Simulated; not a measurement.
`[BH2][Zn][CH2]C` + `CC[SiH](O)F` → `C[CH2][Zn][CH2]C` + `B[SiH](O)F`  (redistribution)

Program: an electronic-structure code. Geometries: PBE0-D4/def2-TZVP. ΔE: electronic, gas phase. CCSD(T)/CBS is the MP2 limit (def2-TZVPP, def2-QZVPP) plus CCSD(T) − MP2 in def2-TZVPP, frozen cores. Functionals use def2-TZVPP. Scalar relativity is left out up to krypton. Each species was taken in one conformer, which may not be the lowest.

```json
{"level": "ωB97X-V", "ΔE (kJ/mol)": "38.2"}
{"level": "CCSD/CBS(def2)", "ΔE (kJ/mol)": "38.5"}
```

Q: What does CCSD(T)/CBS give? (Best estimate.)

A: Computed: +37.1 kJ/mol. The listed levels differ from it by 1.1, 1.4 kJ/mol.

Largest T1 diagnostic among the species: 0.013.

In def2-TZVPP, CCSD(T) changes the Hartree–Fock value by −6.7 kJ/mol (the triples alone add −1.3 kJ/mol) and MP2 by −8.4 kJ/mol. From PBE to PBE0 (25 % exact exchange), in def2-TZVPP and without D4, ΔE moves by +5.4 kJ/mol.

CCSD(T)/CBS has its own doubt, a few kJ/mol, so smaller differences from it don't rank the levels.

Wall-clock times of runs on species here: CCSD(T)/def2-TZVPP single point (2 runs), 68 s to 3.8 min each. They ran on 2 to 4 threads of Arm Neoverse V1. Shared hosts; development build.
